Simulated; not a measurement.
Level of theory: DFT PBE, scalar-relativistic, plane waves, PAW. The screen uses 420 eV, coarse Γ-centred meshes (up to 0.6 Å⁻¹ on the start cell), Gaussian smearing of 0.2 eV, tolerances of 0.08 eV/Å and 0.8 GPa and 16 steps at most, with the symmetry of each start kept. No spin polarisation. Energies are free energies per atom, good to about 0.1 eV/atom between metallic cells, end volumes are rough, and groups of ends are read at 0.1 Å.

Two unrelaxed guesses for NaGa4:

A.

```cif
data_structure
_symmetry_space_group_name_H-M 'P4/mmm'
_symmetry_Int_Tables_number 123
_cell_length_a 3.6686
_cell_length_b 3.6686
_cell_length_c 8.2299
_cell_angle_alpha 90.000
_cell_angle_beta 90.000
_cell_angle_gamma 90.000
_cell_volume 110.76
loop_
_atom_site_label
_atom_site_type_symbol
_atom_site_symmetry_multiplicity
_atom_site_Wyckoff_symbol
_atom_site_fract_x
_atom_site_fract_y
_atom_site_fract_z
_atom_site_occupancy
Na1 Na 1 a 0.00000 0.00000 0.00000 1
Ga1 Ga 2 h 0.50000 0.50000 0.70303 1
Ga2 Ga 2 g 0.00000 0.00000 0.35935 1
```

B.

```cif
data_structure
_symmetry_space_group_name_H-M 'P6/mmm'
_symmetry_Int_Tables_number 191
_cell_length_a 4.9582
_cell_length_b 4.9582
_cell_length_c 5.0024
_cell_angle_alpha 90.000
_cell_angle_beta 90.000
_cell_angle_gamma 120.000
_cell_volume 106.50
loop_
_atom_site_label
_atom_site_type_symbol
_atom_site_symmetry_multiplicity
_atom_site_Wyckoff_symbol
_atom_site_fract_x
_atom_site_fract_y
_atom_site_fract_z
_atom_site_occupancy
Na1 Na 1 a 0.00000 0.00000 0.00000 1
Ga1 Ga 3 g 0.50000 0.00000 0.50000 1
Ga2 Ga 1 b 0.00000 0.00000 0.50000 1
```

**Question.** Does the order of the two change on relaxation?

**Answer.** As given, A is lower by 0.48 eV/atom. Relaxed, A is lower by 0.15 eV/atom, so the order holds. A goes from P4/mmm at 22.2 Å³/atom to P4/mmm at 22.2 Å³/atom and gains 0.09 eV/atom. B goes from P6/mmm at 21.3 Å³/atom to P6/mmm at 31.2 Å³/atom and gains 0.42 eV/atom. The closest pair in A goes from Ga–Ga at 2.32 Å to Ga–Ga at 2.55 Å. The closest pair in B goes from Ga–Ga at 2.48 Å to Ga–Ga at 2.79 Å. At the end: counting all near atoms (those within 1.25 times the shortest distance at each site; a plus sign parts nearer from farther groups; a slash parts the counts of unlike sites), A has Na 14, Ga 5/4+4 and B has Na 2, Ga 6/8.

Cost: of two of the runs behind this (PBE cell relaxation; inputs of 5 atoms), the shorter needed 19 s of wall time and the longer 33 s, on one thread of Intel Xeon at 2.7 GHz. Launch command: `dft run input.yaml --threads 1 --pin off --max-ram 2560MiB --backend cpu --events-out ev --progress --plain --runs-dir out`. The hosts were shared, and the program was a development build.
